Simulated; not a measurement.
All numbers below come from an electronic-structure code, DFT PBE, scalar-relativistic, plane waves, PAW. All cells share a 420 eV cutoff and Γ-centred k meshes spaced at most about 0.3 Å⁻¹ (about 0.25 or finer for metals, 2π included). No spin polarisation.

Each guess is relaxed in cell and atoms at zero pressure, on a coarse mesh first where it starts far from rest and then on a converged one. The steps can't lower the symmetry of the start, but it can rise. Energies are static (0 K, no zero-point motion).

Two unrelaxed guesses for Zr3TiSi8:

A.

Space group Amm2 (No. 38). a = 7.170 Å, b = 3.618 Å, c = 14.385 Å, α = 90.00°, β = 90.00°, γ = 90.00°
| atom | site | symmetry | x | y | z |
| --- | --- | --- | --- | --- | --- |
| Zr | 2a | mm2 | 0.0000 | 0.5000 | 0.3946 |
| Zr | 4c | .m. | 0.7500 | 0.0000 | 0.1054 |
| Ti | 2b | mm2 | 0.5000 | 0.5000 | 0.3946 |
| Si | 2a | mm2 | 0.0000 | 0.5000 | 0.0522 |
| Si | 2b | mm2 | 0.5000 | 0.5000 | 0.0522 |
| Si | 4c | .m. | 0.7500 | 0.0000 | 0.4478 |
| Si | 2a | mm2 | 0.0000 | 0.0000 | 0.2496 |
| Si | 2b | mm2 | 0.5000 | 0.0000 | 0.2496 |
| Si | 4c | .m. | 0.7500 | 0.5000 | 0.2504 |

B.

Space group C222 (No. 21). a = 8.537 Å, b = 8.835 Å, c = 4.947 Å, α = 90.00°, β = 90.00°, γ = 90.00°
| atom | site | symmetry | x | y | z |
| --- | --- | --- | --- | --- | --- |
| Zr | 4k | ..2 | 0.2500 | 0.2500 | 0.7500 |
| Zr | 2d | 222 | 0.0000 | 0.0000 | 0.5000 |
| Ti | 2b | 222 | 0.5000 | 0.0000 | 0.0000 |
| Si | 8l | 1 | 0.5830 | 0.7500 | 0.2500 |
| Si | 4f | 2.. | 0.6670 | 0.0000 | 0.5000 |
| Si | 4e | 2.. | 0.1670 | 0.0000 | 0.0000 |

Question: Do they relax into the same structure? If not, which is lower?

Answer: No. A ends lower, by 80 meV/atom. A: Amm2 at 15.5 Å³/atom → Amm2 at 16.2 Å³/atom; B: C222 at 15.5 Å³/atom → C222 at 16.1 Å³/atom. Counting Si atoms around Ti and Zr (those within 1.25 times the shortest such distance or 1.15 times the sum of covalent radii), the end of A and the end of B both have Zr 10, Ti 10. The end of A holds Si–Si nets (shortest 2.38 Å); in the end of B the shortest Si–Si distance is 2.58 Å, near bonding range too. End of A. Conventional cell: a = 7.305 Å, b = 3.670 Å, c = 14.521 Å. Zr on a site of symmetry mm2 has 10 Si at 2.71–2.89 Å, 4 Zr at 3.55–3.67 Å and 2 Ti at 3.65 Å; Ti has 8 Si at 2.64–2.73 Å, 2 Si at 2.92 Å, 4 Zr at 3.56–3.65 Å and 2 Ti at 3.67 Å; around Si on a site of symmetry mm2 lie 2 Si at 2.46 Å, 4 Zr at 2.72 Å and 2 Zr at 2.89 Å; 6 more sites not described. End of B. Conventional cell: a = 8.603 Å, b = 8.893 Å, c = 5.039 Å. Zr on a site of symmetry 2 is surrounded by 4 Si at 2.67–2.68 Å, 6 Si at 2.85–2.94 Å, 2 Zr at 3.34 Å and 2 Ti at 3.34 Å; Ti has 4 Si at 2.62 Å, 6 Si at 2.84–2.92 Å and 4 Zr at 3.34 Å; Si on a site of symmetry 1 has 3 Si at 2.58–2.73 Å, 1 Ti at 2.62 Å, 4 Zr at 2.73–2.94 Å, 2 Si at 2.93–3.02 Å and 4 Si at 3.28–3.42 Å; 3 more sites not described.

Shaken at random and relaxed again, the end of A came back. Shaken at random and relaxed again, the end of B came back.
